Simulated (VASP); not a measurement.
## HoN: single point with r2SCAN+U

The system is HoN.

```
Ho N
1.0
     0.00000    2.43500    2.43500
     2.43500    0.00000    2.43500
     2.43500    2.43500    0.00000
Ho N
1 1
Direct
  0.50000 0.50000 0.50000
  0.00000 0.00000 0.00000
```

The cell comes from a database or a generator and needn't be the stable form of this composition.

```
Program                : VASP 6.6.1
Task                   : single point
Functional             : r2SCAN
Potentials or basis    : VASP PAW PBE potentials, release 64 (Ho, N)
Cutoff                 : 520 eV
k mesh                 : 7 × 7 × 7
Occupations            : gaussian, width 0.05 eV
Spin                   : collinear spin, typed start
Starting moments       : [4.0, 0.0] μB
Hubbard terms          : Ho f U = 1.0 eV
Dipole correction      : no
Further INCAR settings : ALGO = Normal; EDIFF = 1e-06; NBANDS = 24
```

```yaml
Pressure: -0.7 GPa
Band_gap_on_the_k_mesh: none (metal or under the smearing width)
Net_moment: 4.00 μB per cell
Site_moments: Ho +3.80; N +0.08 μB
Valence_electrons_inside_the_program's_atomic_spheres: Ho 18.47; N 3.68
```

Levels at points of the mesh, in eV from the Fermi level:
Spin up:
```csv
k point,band 13,band 14,band 15,band 16,band 17,band 18
"(0.00, 0.00, 0.00)",-0.06,-0.06,-0.06,3.33,3.33,3.33
```
Spin down:
```csv
k point,band 8,band 9,band 10,band 11,band 12,band 13
"(0.00, 0.00, 0.00)",-1.51,-1.51,1.18,1.18,1.18,3.20
```

Eigenvalues of the final occupation matrices:
```
    site  spin  trace                         eigenvalues
site 1 f     1   6.95  0.99 0.99 0.99 0.99 0.99 0.99 0.99
site 1 f     2   3.14  0.01 0.01 0.01 0.71 0.71 0.71 0.98
```

Run time: 5.9 min on 1 thread of Intel(R) Xeon(R) 6975P-C (Granite Rapids), on a shared host, peak memory 0.19 GiB.

Caveat: the magnetic or orbital state may not be the lowest; the PAW data sets were made with another functional, which shifts forces and pressure a little; spin-orbit coupling is left out, which moves the levels of the heavy elements. The state reached can hang on the start; a lower one may exist.
